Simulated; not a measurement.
The cell was built from the D03 type and relaxed in the same program, and has space group Fm-3m; it needn't be a known or the stable phase.

Input and log of a run on Li3Bi: DFT, PBE, all-electron LAPW, scalar-relativistic.

```yaml
crystal:
  lattice:
    - [0.0, 3.3637034376, 3.3637034376]
    - [3.3637034376, 0.0, 3.3637034376]
    - [3.3637034376, 3.3637034376, 0.0]
  atoms:
    - { symbol: Bi, position: [0.0, 0.0, 0.0] }
    - { symbol: Li, position: [0.5, 0.5, 0.5] }
    - { symbol: Li, position: [0.25, 0.25, 0.25] }
    - { symbol: Li, position: [0.75, 0.75, 0.75] }
kpoints:
  mp_grid: { grid: [11, 11, 11] }
  band_path:
    path:
      - [0.0, 0.0, 0.0]
      - [0.5, 0.0, 0.5]
      - [0.625, 0.25, 0.625]
      - [0.375, 0.375, 0.75]
      - [0.0, 0.0, 0.0]
      - [0.5, 0.5, 0.5]
      - [0.5, 0.25, 0.75]
      - [0.5, 0.0, 0.5]
    npoints: 8
scf:
  occupations: { method: fermi_dirac, width: 0.08 }
hamiltonian:
  xc: pbe
  pseudopotentials: { kind: all_electron, lapw: { basis_error: 0.001 } }
output:
  forces: true
  stress: true
  eigenvalues: true
  populations: true
  dos: { projected: true, de: 0.2, e_range: [-14, 8] }
```

Output:

```
Bi: projections on atomic orbitals take those of the free atom 1s2 2s2 2p6 3s2 3p6 3d10 4s2 4p6 4d10 4f14 5s2 5p6 5d10 6s2 6p3, of charge +0.00 (hamiltonian.pseudopotentials.projection_atoms)
Li: projections on atomic orbitals take those of the free atom 1s2 2s1, of charge +0.00 (hamiltonian.pseudopotentials.projection_atoms)
LAPW: plane waves up to 6.257 Å⁻¹, error target 1.0e-3 eV per atom; small_component_spin mean_spin; Li in spheres of 1.155 Å, 3 of its electrons in bands, Dirac shells []; Bi in spheres of 1.758 Å, 37 of its electrons in bands, Dirac shells []
Engine: dft
Pseudopotentials: kind: all_electron
Pseudopotential: Bi, LAPW, valence charge 37, Koelling and Harmon's equation, gaussian nucleus
Pseudopotential: Li, LAPW, valence charge 3, Koelling and Harmon's equation, gaussian nucleus
Functional definition: PBE
  parameter kappa = 0.804
  parameter beta = 0.06672455060314922
  exchange = pbe_x(kappa = kappa, mu = beta*pi^2/3)
  correlation = pbe_c(beta = beta)
Crystal: 4 atoms, lattice volume = 76.117 Å³
Basis set: ecut = 149.1609958728936 eV, 331 PW (Γ), exchange–correlation at level 2
Bands: 28, of which v1, the nominal top of the filled ones, is band 23 counted from 1 (22 counted from 0)
Symmetry: 48 space group operations
Space group: Fm-3m (ITA 225), of the structure as read, at distance tolerance 4.2e-5 Å
k-points: 56 of 1331
Non-local potential: Bi, projectors of the file, none
Non-local potential: Li, projectors of the file, none
Initial density: superposition of atomic densities (chi_scale 0.1, normalization cell, long waves kept (reshape's long-wave potential 0.00 eV rms))
Initial wavefunctions: plane waves of lowest kinetic energy (no species holds an atomic orbital)
Functional: x = pbe(κ = 0.804, μ = 0.2195149727645171), c = pbe(β = 0.06672455060314922)
iter 1 solved again at ethr=3.64e-4 eV; its pass at ethr=1.00e-1 eV (dr2=1.68e-1 eV) is discarded
SCF iter   1: F=—  HF=-586322.280245 eV  |F-HF|=—  |Δ(HF+E_count)|=         —  Δρ=8.96e-3  dr2=1.68e-1  ethr=3.64e-4  ⟨swp⟩=2.6  Hψ=10060  notcnv=0
preconditioner: auto → none  [insulator: Δε(μ)=0.545 eV  Ē_g=8.086 eV  σ=0.080 eV  W_gap=0.93  n_scr=14 (ndim 8)  ℏωp=12.0 eV  f_vac=0.000  D(μ)=0.02/eV (n_scr^D=0)  ε∞_Penn≈3.2]
SCF iter   2: F=—  HF=-586322.224680 eV  |F-HF|=—  |Δ(HF+E_count)|=   5.56e-2  Δρ=3.67e-3  dr2=2.61e-2  ethr=3.64e-4  ⟨swp⟩=2.0  Hψ=4642  notcnv=0
iter 3 solved again at ethr=2.50e-7 eV; its pass at ethr=5.68e-5 eV (dr2=1.15e-4 eV) is discarded
SCF iter   3: F=—  HF=-586322.221947 eV  |F-HF|=—  |Δ(HF+E_count)|=   2.73e-3  Δρ=4.32e-4  dr2=1.15e-4  ethr=2.50e-7  ⟨swp⟩=2.9  Hψ=7787  notcnv=0
SCF iter   4: F=—  HF=-586322.221493 eV  |F-HF|=—  |Δ(HF+E_count)|=         —  Δρ=2.75e-4  dr2=1.20e-4  ethr=2.50e-7  ⟨swp⟩=3.0  Hψ=4662  notcnv=0
the basis was enlarged: its passes take 107.5 KiB over the memory plan, 1 of 1 planned eigensolver slots
SCF iter   5: F=—  HF=-586322.221518 eV  |F-HF|=—  |Δ(HF+E_count)|=   2.48e-5  Δρ=4.23e-5  dr2=1.31e-6  ethr=2.50e-7  ⟨swp⟩=2.0  Hψ=4489  notcnv=0
SCF iter   6: F=—  HF=-586322.221520 eV  |F-HF|=—  |Δ(HF+E_count)|=   2.89e-6  Δρ=1.21e-5  dr2=1.50e-7  ethr=2.85e-9  ⟨swp⟩=3.0  Hψ=4662  notcnv=0
SCF iter   7: F=-586322.221521 eV  HF=-586322.221521 eV  |F-HF|=2.91e-9  |Δ(HF+E_count)|=   2.55e-7  Δρ=1.08e-6  dr2=8.10e-10  ethr=3.25e-10  ⟨swp⟩=3.0  Hψ=4657  notcnv=0
SCF 1 converged in 7 iterations: F = -586322.221521 eV  dr2 = 8.10e-10
NSCF: frozen V_eff on 57 k-points
SCF converged after 7 iterations
Free energy (F): -586322.221521 eV
Harris-Foulkes:  -586322.221521 eV  (|F-HF|=2.91e-9)
Internal energy: -586322.220305 eV  (E = F + TS)
E sigma→0 (E₀):  -586322.220913 eV
Entropy (-TS):   -0.001216 eV (-0.304 meV/atom)
Fermi energy:    7.800121 eV
--- Per-component energies (eV) ---
  E_band       = -3095.201247
  E_kinetic    = 678644.103365
  E_xc         = -10960.532385
  E_electrostatic = -1254005.791285  (all electrons and nuclei)
  E_smearing   = -0.001216  (= −TS)
  E_closure    = 0.000000  (closes the sum)
  E_atoms      = -586310.460790  (free atoms, spherical and without spin; not in F)
  Σ components = -586322.221521   (vs F -586322.221521, Δ=0.00e0)
  Basis errors (estimates in eV, not in F): energy 3.8e-4 per atom: plane waves 3.4e-4 (1.8e-4 summed), levels above the bands 7.1e-24, relativity 5.2e-9, radial functions 3.7e-5, core shells 3.1e-10; eigenvalues (radial functions only) 4.4e-6; not estimated: angular momenta, meshes, grids; target (lapw.basis_error) 1.0e-3; muffin-tin radii Li 1.155 Å, Bi 1.758 Å
--- Forces (eV/Å), atoms counted from 1 ---
  atom   1  Bi    -0.00000000     0.00000000    -0.00000000
  atom   2  Li     0.00000000    -0.00000000    -0.00000000
  atom   3  Li    -0.00000000     0.00000000     0.00000000
  atom   4  Li    -0.00000000     0.00000000     0.00000000
  max |Σ_I F_I| component: 1.56e-17 eV/Å
--- Stress (GPa, compression-positive) ---
       -0.041057      -0.000000      -0.000000
       -0.000000      -0.041057      -0.000000
       -0.000000      -0.000000      -0.041057
  P = ⅓ Tr σ = -0.0411 GPa (-0.411 kbar)
--- Band table (eV; the first three rows and the last of 56) ---
  k-point 0: bands = ["-144.7126", "-139.8405", "-139.8399", "-139.8399", "-139.8399", "-139.8395", "-139.8395", "-139.8395", "-82.9571", "-82.9571", "-82.9571", "-39.5933", "-38.8330", "-38.8267", "-14.3417", "-14.3417", "-14.3417", "-14.3205", "-14.3205", "-3.1238", "7.5379", "7.5379", "7.5379", "8.4713", "10.4645", "10.4645", "10.4645", "12.0594"]
  k-point 1: bands = ["-144.7126", "-139.8405", "-139.8399", "-139.8399", "-139.8399", "-139.8395", "-139.8395", "-139.8395", "-82.9571", "-82.9571", "-82.9571", "-39.5932", "-38.8328", "-38.8269", "-14.3414", "-14.3414", "-14.3414", "-14.3205", "-14.3205", "-3.0921", "6.7642", "7.4586", "7.4586", "8.9233", "10.6103", "10.6103", "10.8460", "11.8111"]
  k-point 2: bands = ["-144.7126", "-139.8405", "-139.8399", "-139.8399", "-139.8399", "-139.8395", "-139.8395", "-139.8395", "-82.9571", "-82.9571", "-82.9571", "-39.5932", "-38.8325", "-38.8272", "-14.3406", "-14.3405", "-14.3405", "-14.3204", "-14.3204", "-3.0038", "5.7035", "7.2811", "7.2811", "9.1468", "10.6688", "10.6688", "11.7111", "11.7401"]
  k-point 55: bands = ["-144.7126", "-139.8405", "-139.8399", "-139.8399", "-139.8399", "-139.8395", "-139.8395", "-139.8395", "-82.9571", "-82.9571", "-82.9571", "-39.5929", "-38.8300", "-38.8298", "-14.3380", "-14.3367", "-14.3332", "-14.3219", "-14.3187", "-2.4980", "4.6300", "4.6366", "5.2536", "9.6943", "10.8910", "12.1927", "12.6455", "14.4549"]
--- Löwdin populations: 4 sites ---
  site symbol       q [e]
     0     Bi     84.4155
     1     Li      2.4375
     2     Li      2.4424
     3     Li      2.4424
  spilling = 0.002850 (of n_electrons = 92.000000)
```

Cost: the run behind this (4 atoms in its input) took 16 s of wall time on one thread (processor not recorded). The program was a development build.
